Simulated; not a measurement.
# CaO (001) on Nb(100): work function and capacitance, part 2 of 4

How does CaO (001) on Nb(100) act as a gate dielectric or work-function layer?

Plane-wave DFT, PBE-D3(BJ), built-in PAW (the session's first sound run).

So far, work function, upper face (eV): step 2 (the bare metal) 3.60.

**3. Film on the metal, relaxed, 7 atoms, units 1**

System of this step: 1 unit of CaO (001) on Nb(100). The cell holds 7 atoms: 5 Nb, 1 Ca and 1 O. Its edges and angles: a = 3.401 Å, b = 3.401 Å, c = 26.857 Å, α = 90.0°, β = 90.0°, γ = 90.0°. Regions: metal, 5 atoms (5 Nb); film, 2 atoms (1 Ca and 1 O). Vacuum lies along c.

The structure is relaxed first, because levels and dipoles at a surface follow the positions of the outer atoms.

File input.yaml:

```yaml
crystal:
  lattice:
    - [3.40118362, 0.0, 0.0]
    - [0.0, 3.40118362, 0.0]
    - [0.0, 0.0, 26.8574495207]
  atoms:
    - { symbol: Nb, position: [0.0, 0.0, 0.3351025567] }
    - { symbol: Nb, position: [0.5, 0.5, 0.3950714818] }
    - { symbol: Nb, position: [0.0, 0.0, 0.455040407] }
    - { symbol: Nb, position: [0.5, 0.5, 0.5150093321] }
    - { symbol: Nb, position: [0.0, 0.0, 0.5749782573] }
    - { symbol: Ca, position: [0.5, 0.5, 0.6648974433] }
    - { symbol: O, position: [0.0, 0.0, 0.6648974433] }
kpoints:
  mp_grid: { grid: [10, 10, 1] }
hamiltonian:
  xc: pbe
  dispersion: d3bj
scf:
  occupations: { method: fermi_dirac, width: 0.1 }
  convergence: { dr2_threshold: 1.0e-09 }
efield:
  axis: 3
  dipole_correction: true
  ramp_position: 0.97
  ramp_width: 0.06
relax:
  f_tol: 0.01
  max_steps: 90
  constraints: [{ sites: [0, 1] }]
output:
  write_potential: true
  write_density: true
  volumetric_format: npy
```

Launch:

```bash
> dft run input.yaml --threads 4 --pin off --max-ram 12288MiB --backend cpu --events-out ev --progress --plain --runs-dir out
```

Numbers of over 12 decimals in the logs are rounded to 6 here.

The log of the run:

```text
[...]
Crystal: 7 atoms, lattice volume = 310.688 Å³
Basis set: ecut = 420 eV, 6077 PW (Γ), exchange–correlation on 48×48×360 points (8 copies of the dense FFT grid, shifted against one another)
Bands: 49, of which v1, the nominal top of the filled ones, is band 41 counted from 1 (40 counted from 0)
Symmetry: 8 space group operations
[...]
k-points: 21 of 100
[...]
SCF iter   1: F=—  HF=-25148.950653 eV  |F-HF|=—  |Δ(HF+E_count)|=         —  Δρ=7.91e-3  dr2=3.33e0  ethr=1.77e-3  p=0.121 e·Å  D=7.04e-2 V/Å  ΔV_dip=-1.89 eV  dr2_dipole=7.39e-2  V_vac-E_F(+/−)=2.04/3.93 eV  ⟨swp⟩=9.4  Hψ=4908  notcnv=0
[...]
SCF iter  12: F=-25148.826132 eV  HF=-25148.826132 eV  |F-HF|=4.00e-11  |Δ(HF+E_count)|=  1.42e-10  Δρ=1.85e-7  dr2=2.64e-10  ethr=1.23e-12  p=0.123 e·Å  D=7.17e-2 V/Å  ΔV_dip=-1.93 eV  dr2_dipole=9.64e-12  V_vac-E_F(+/−)=1.69/3.62 eV  ⟨swp⟩=8.4  Hψ=6130  notcnv=0
SCF 1 converged in 12 iterations: F = -25148.826132 eV  dr2 = 2.64e-10
[...]
relax step   1: F+E_penalty+E_count = -25148.82613186 eV  Δ(F+E_penalty+E_count) = +0.000e0 eV  max|allowed force component| = 1.409e0 eV/Å  Δτ_max = 0.0000 Å  (12 SCF iters, accepted)
[...]
SCF iter   1: F=—  HF=-25149.307332 eV  |F-HF|=—  |Δ(HF+E_count)|=         —  Δρ=1.50e-2  dr2=6.80e0  ethr=3.10e-3  p=0.123 e·Å  D=7.17e-2 V/Å  ΔV_dip=-1.93 eV  dr2_dipole=9.33e-1  V_vac-E_F(+/−)=1.77/3.70 eV  ⟨swp⟩=6.3  Hψ=2963  notcnv=0
[...]
SCF iter  13: F=-25149.040977 eV  HF=-25149.040977 eV  |F-HF|=7.39e-10  |Δ(HF+E_count)|=  8.73e-10  Δρ=3.55e-7  dr2=6.75e-10  ethr=1.23e-12  p=0.109 e·Å  D=6.36e-2 V/Å  ΔV_dip=-1.71 eV  dr2_dipole=7.73e-11  V_vac-E_F(+/−)=1.93/3.64 eV  ⟨swp⟩=6.7  Hψ=6836  notcnv=0
SCF 2 converged in 13 iterations: F = -25149.040977 eV  dr2 = 6.75e-10
relax step   2: F+E_penalty+E_count = -25149.04097669 eV  Δ(F+E_penalty+E_count) = -2.148e-1 eV  max|allowed force component| = 8.410e-1 eV/Å  Δτ_max = 0.1951 Å  (13 SCF iters, accepted)
[...]
SCF iter  14: F=-25149.189510 eV  HF=-25149.189510 eV  |F-HF|=1.46e-10  |Δ(HF+E_count)|=   1.90e-9  Δρ=1.51e-7  dr2=1.64e-10  ethr=1.23e-12  p=0.108 e·Å  D=6.30e-2 V/Å  ΔV_dip=-1.69 eV  dr2_dipole=2.16e-11  V_vac-E_F(+/−)=1.94/3.63 eV  ⟨swp⟩=9.0  Hψ=6203  notcnv=0
SCF 3 converged in 14 iterations: F = -25149.189510 eV  dr2 = 1.64e-10
relax step   3: F+E_penalty+E_count = -25149.18951009 eV  Δ(F+E_penalty+E_count) = -1.485e-1 eV  max|allowed force component| = 4.688e-1 eV/Å  Δτ_max = 0.1963 Å  (14 SCF iters, accepted)
[...]
relax step   4: F+E_penalty+E_count = -25149.25356069 eV  Δ(F+E_penalty+E_count) = -6.405e-2 eV  max|allowed force component| = 1.387e-1 eV/Å  Δτ_max = 0.1918 Å  (13 SCF iters, accepted)
[...]
relax step   5: F+E_penalty+E_count = -25149.25610455 eV  Δ(F+E_penalty+E_count) = -2.544e-3 eV  max|allowed force component| = 2.961e-2 eV/Å  Δτ_max = 0.0416 Å  (11 SCF iters, accepted)
SCF iter   1: F=—  HF=-25149.256290 eV  |F-HF|=—  |Δ(HF+E_count)|=         —  Δρ=1.63e-4  dr2=3.02e-4  ethr=6.55e-6  p=0.076 e·Å  D=4.44e-2 V/Å  ΔV_dip=-1.19 eV  dr2_dipole=4.60e-5  V_vac-E_F(+/−)=2.44/3.63 eV  ⟨swp⟩=2.0  Hψ=1689  notcnv=0
[...]
SCF iter  10: F=-25149.256179 eV  HF=-25149.256179 eV  |F-HF|=4.73e-11  |Δ(HF+E_count)|=  2.18e-11  Δρ=8.76e-8  dr2=6.91e-11  ethr=1.23e-12  p=0.077 e·Å  D=4.50e-2 V/Å  ΔV_dip=-1.21 eV  dr2_dipole=6.56e-12  V_vac-E_F(+/−)=2.42/3.63 eV  ⟨swp⟩=8.8  Hψ=6047  notcnv=0
SCF 6 converged in 10 iterations: F = -25149.256179 eV  dr2 = 6.91e-11
relax step   6: F+E_penalty+E_count = -25149.25617899 eV  Δ(F+E_penalty+E_count) = -7.445e-5 eV  max|allowed force component| = 6.584e-3 eV/Å  Δτ_max = 0.0040 Å  (10 SCF iters, accepted)
NSCF: frozen V_eff on 21 k-points
[...]
SCF converged after 10 iterations
Free energy (F): -25149.256179 eV
[...]
Internal energy: -25149.039120 eV  (E = F + TS)
E sigma→0 (E₀):  -25149.147649 eV
Entropy (-TS):   -0.217059 eV (-31.008 meV/atom)
Fermi energy:    4.464987 eV
Dipole field:    D = 0.045032 V/Å  (p = 0.077319 e·Å, saw-weighted, corrected)
Work function:   Φ+ = 2.4222 eV   Φ− = 3.6317 eV
[...]
--- Forces (eV/Å), atoms counted from 1 ---
  atom   1  Nb     0.00000000     0.00000000     1.69578118
  atom   2  Nb     0.00000000     0.00000000    -1.69740866
  atom   3  Nb    -0.00000000     0.00000000     0.00034902
  atom   4  Nb     0.00000000     0.00000000    -0.00343330
  atom   5  Nb    -0.00000000     0.00000000     0.00658376
  atom   6  Ca     0.00000000     0.00000000     0.00078456
  atom   7  O     -0.00000000     0.00000000    -0.00266391
  max |Σ_I F_I| component: 7.35e-6 eV/Å
--- Band table (eV; the first three rows and the last of 21) ---
  k-point 0: bands = [... 37 lower, 4.2942, 4.6457, 4.7538, 4.7538, 4.8440, 4.8440, 4.9662, 5.2954, ... 4 higher]
  k-point 1: bands = [... 37 lower, 4.1915, 4.3114, 4.4431, 4.7005, 4.7094, 5.0017, 5.1419, 5.3111, ... 4 higher]
  k-point 2: bands = [... 37 lower, 3.7573, 4.1254, 4.2686, 4.4944, 4.8178, 4.8579, 5.2808, 5.4692, ... 4 higher]
  k-point 20: bands = [... 37 lower, 3.7080, 3.7080, 4.3623, 4.3623, 5.6657, 5.6657, 6.3927, 6.7975, ... 4 higher]
--- Relaxed structure (6 steps of the walk, 6 accepted, 0 SCFs on fresh bases) ---
  F+E_penalty+E_count = -25149.25617899 eV   max|allowed force component| = 6.584e-3 eV/Å
  atoms:
    - { symbol: Nb, position: [0.0, 0.0, 0.335103] }
    - { symbol: Nb, position: [0.5, 0.5, 0.3950714818] }
    - { symbol: Nb, position: [0, 0.0, 0.452146] }
    - { symbol: Nb, position: [0.5, 0.5, 0.514827] }
    - { symbol: Nb, position: [0, 0.0, 0.565542] }
    - { symbol: Ca, position: [0.5, 0.5, 0.649852] }
    - { symbol: O, position: [0, 0.0, 0.644491] }
```

It took 49 s on 4 threads of Arm Neoverse V2, shared host; peak memory 0.73 GiB.

This run has no spin polarisation although its electron count is odd.

The steps of the relaxation:

| step | energy less that of the first step (eV) | largest force component (eV/Å) |
| --- | --- | --- |
| 1 | 0.0000 | 1.4092 |
| 2 | -0.2148 | 0.8410 |
| 3 | -0.3634 | 0.4688 |
| 4 | -0.4274 | 0.1387 |
| 5 | -0.4300 | 0.0296 |
| 6 | -0.4300 | 0.0066 |

Forces are held to the 8 operations that the run works with; a distortion that breaks them can't arise in this run.

The atoms that moved most (Å):

| atom | dx | dy | dz | length |
| --- | --- | --- | --- | --- |
| O7 | 0.000 | 0.000 | -0.548 | 0.548 |
| Ca6 | 0.000 | 0.000 | -0.404 | 0.404 |
| Nb5 | 0.000 | 0.000 | -0.253 | 0.253 |
| Nb3 | 0.000 | 0.000 | -0.078 | 0.078 |

Numbers from this step:

```
energy at zero smearing        : -25149.1476 eV
work function, upper face      : 2.422 eV
work function, lower face      : 3.632 eV
dipole along the normal        : 0.07732 e·Å
step between the vacuum levels : -1.210 eV
```

Running mean over 1.611 and then 2.405 Å of the planar mean; the ramp of the sawtooth is left out. The electron's electrostatic potential energy less the Fermi level by z:

z (Å), electron's electrostatic potential energy less the Fermi level (eV) and a bar from the least value:
```
        4        3.6 ##############################
        5        3.6 ##############################
        6        3.4 ##############################
        7        1.8 ##########################
        8       -3.1 #################
        9       -8.2 ######
       10      -10.6 ##
       11      -10.9 #
       12      -10.7 #
       13      -10.6 ##
       14      -11.4 
       15      -10.5 ##
       16       -8.3 ######
       17       -7.6 ########
       18       -5.7 ###########
       19       -1.2 ####################
       20        1.6 ##########################
       21        2.2 ###########################
       22        2.4 ###########################
       23        2.4 ############################
```

The relaxation took 6 steps and lowered the energy by 0.43 eV; the largest force on the free atoms ends at 0.0066 eV/Å.

The work function is now 2.42 eV, -1.18 eV from the bare metal.

**4. Atoms held, 7 atoms, units 1, field 0.1 V/Å**

A sawtooth potential applies the field, turning back in the middle of the vacuum. With the dipole correction the typed value is the field outside the slab. The induced dipole is small, so the SCF threshold is tight.

File input.yaml:

```yaml
crystal:
  lattice:
    - [3.40118362, 0.0, 0.0]
    - [0.0, 3.40118362, 0.0]
    - [0.0, 0.0, 26.8574495207]
  atoms:
    - { symbol: Nb, position: [0.0, 0.0, 0.3351025567] }
    - { symbol: Nb, position: [0.5, 0.5, 0.3950714818] }
    - { symbol: Nb, position: [0.0, 0.0, 0.452145546] }
    - { symbol: Nb, position: [0.5, 0.5, 0.5148267624] }
    - { symbol: Nb, position: [0.0, 0.0, 0.5655420559] }
    - { symbol: Ca, position: [0.5, 0.5, 0.6498520195] }
    - { symbol: O, position: [0.0, 0.0, 0.6444914137] }
kpoints:
  mp_grid: { grid: [10, 10, 1] }
hamiltonian:
  xc: pbe
  dispersion: d3bj
scf:
  occupations: { method: fermi_dirac, width: 0.1 }
  convergence: { dr2_threshold: 1.0e-10 }
efield:
  axis: 3
  dipole_correction: true
  ramp_position: 0.97
  ramp_width: 0.06
  amplitude: 0.1
output:
  write_potential: true
  write_density: true
  volumetric_format: npy
```

The log of the run:

```text
[...]
Crystal: 7 atoms, lattice volume = 310.688 Å³
Basis set: ecut = 420 eV, 6077 PW (Γ)
Bands: 49, of which v1, the nominal top of the filled ones, is band 41 counted from 1 (40 counted from 0)
Symmetry: 8 space group operations
[...]
k-points: 21 of 100
[...]
SCF iter   1: F=—  HF=-25157.222268 eV  |F-HF|=—  |Δ(HF+E_count)|=         —  Δρ=6.97e-2  dr2=8.20e1  ethr=3.10e-3  p=0.076 e·Å  D=4.41e-2 V/Å  ΔV_dip=-1.18 eV  dr2_dipole=1.40e1  V_vac-E_F(+/−)=7.36/6.09 eV  ⟨swp⟩=13.8  Hψ=5713  notcnv=0
[...]
SCF iter  23: F=-25149.268767 eV  HF=-25149.268767 eV  |F-HF|=2.91e-11  |Δ(HF+E_count)|=  2.55e-11  Δρ=5.28e-8  dr2=1.77e-11  ethr=1.00e-12  p=0.170 e·Å  D=9.93e-2 V/Å  ΔV_dip=-2.67 eV  dr2_dipole=2.04e-12  V_vac-E_F(+/−)=2.83/3.04 eV  ⟨swp⟩=11.1  Hψ=3770  notcnv=0
SCF 1 converged in 23 iterations: F = -25149.268767 eV  dr2 = 1.77e-11
[...]
SCF converged after 23 iterations
Free energy (F): -25149.268767 eV
[...]
Internal energy: -25149.051744 eV  (E = F + TS)
E sigma→0 (E₀):  -25149.160256 eV
Entropy (-TS):   -0.217023 eV (-31.003 meV/atom)
Fermi energy:    4.493363 eV
Dipole field:    D = 0.099252 V/Å  (p = 0.170413 e·Å, saw-weighted, corrected)
Work function:   not extracted (applied field tilts the vacuum); planar V_es + V_field profile in the machine report
[...]
--- Band table (eV; the first three rows and the last of 21) ---
  k-point 0: bands = [... 37 lower, 4.3225, 4.6463, 4.7826, 4.7826, 4.8724, 4.8724, 4.9945, 5.3204, ... 4 higher]
  k-point 1: bands = [... 37 lower, 4.2200, 4.3457, 4.4767, 4.7290, 4.7346, 5.0210, 5.1702, 5.3375, ... 4 higher]
  k-point 2: bands = [... 37 lower, 3.7856, 4.1492, 4.2971, 4.5235, 4.8647, 4.8864, 5.3055, 5.4869, ... 4 higher]
  k-point 20: bands = [... 37 lower, 3.7357, 3.7357, 4.3890, 4.3890, 5.6886, 5.6886, 6.4197, 6.8238, ... 4 higher]
```

The job ended after 22 s (4 threads; peak memory 0.79 GiB; 82 s of CPU time).

The column dr2 measures how far the density is from self-consistency, as an energy; F and HF (Harris–Foulkes) agree once it is small.

This step gave:

* energy at zero smearing: -25149.1603 eV
* dipole along the normal: 0.1704 e·Å

The dipole is 0.170 e·Å.

**5. Atoms held, 7 atoms, units 1, field -0.1 V/Å**

input.yaml: that of step 4 with these lines changed.

```diff
@@ -26,3 +26,3 @@
   ramp_width: 0.06
-  amplitude: 0.1
+  amplitude: -0.1
 output:
```

The log of the run:

```text
[...]
Crystal: 7 atoms, lattice volume = 310.688 Å³
Basis set: ecut = 420 eV, 6077 PW (Γ)
Bands: 49, of which v1, the nominal top of the filled ones, is band 41 counted from 1 (40 counted from 0)
Symmetry: 8 space group operations
[...]
k-points: 21 of 100
[...]
SCF iter   1: F=—  HF=-25157.231843 eV  |F-HF|=—  |Δ(HF+E_count)|=         —  Δρ=6.97e-2  dr2=8.21e1  ethr=3.10e-3  p=-0.076 e·Å  D=-4.41e-2 V/Å  ΔV_dip=1.18 eV  dr2_dipole=1.37e1  V_vac-E_F(+/−)=6.07/7.35 eV  ⟨swp⟩=13.9  Hψ=5737  notcnv=0
[...]
SCF iter  22: F=-25149.253335 eV  HF=-25149.253335 eV  |F-HF|=7.64e-11  |Δ(HF+E_count)|=  2.18e-10  Δρ=8.61e-8  dr2=7.47e-11  ethr=1.00e-12  p=-0.016 e·Å  D=-9.54e-3 V/Å  ΔV_dip=0.26 eV  dr2_dipole=1.22e-11  V_vac-E_F(+/−)=1.96/4.17 eV  ⟨swp⟩=12.0  Hψ=3960  notcnv=0
SCF 1 converged in 22 iterations: F = -25149.253335 eV  dr2 = 7.47e-11
[...]
SCF converged after 22 iterations
Free energy (F): -25149.253335 eV
[...]
Internal energy: -25149.036318 eV  (E = F + TS)
E sigma→0 (E₀):  -25149.144827 eV
Entropy (-TS):   -0.217017 eV (-31.002 meV/atom)
Fermi energy:    4.432047 eV
Dipole field:    D = -0.009533 V/Å  (p = -0.016368 e·Å, saw-weighted, corrected)
Work function:   not extracted (applied field tilts the vacuum); planar V_es + V_field profile in the machine report
[...]
--- Band table (eV; the first three rows and the last of 21) ---
  k-point 0: bands = [... 37 lower, 4.2613, 4.6408, 4.7205, 4.7205, 4.8110, 4.8110, 4.9332, 5.2628, ... 4 higher]
  k-point 1: bands = [... 37 lower, 4.1585, 4.2693, 4.4084, 4.6675, 4.6798, 4.9785, 5.1088, 5.2801, ... 4 higher]
  k-point 2: bands = [... 37 lower, 3.7244, 4.0971, 4.2356, 4.4606, 4.7673, 4.8249, 5.2510, 5.4473, ... 4 higher]
  k-point 20: bands = [... 37 lower, 3.6756, 3.6756, 4.3309, 4.3309, 5.6376, 5.6376, 6.3613, 6.7669, ... 4 higher]
```

Wall time 20 s (4 threads); peak memory 0.78 GiB.

Numbers from this step:

- energy at zero smearing: -25149.1448 eV
- dipole along the normal: -0.01637 e·Å

The dipole is -0.0164 e·Å.

[end of part 2 of 4]

[Logs are printed without paths, hosts, clocks, repeated set-up lines and the standing remarks that a program may print on its own settings, such as how far it seeks lower states.]

[Hosts, paths, dates, database ids (printed as entryN), source tags and the programs' standing remarks are cut or masked in the printed files.]

[Maps of the electrostatic potential energy from the program leave out the sawtooth potential of an applied field or a dipole correction, so their vacuum need not be flat; planar profiles and work functions include it.]
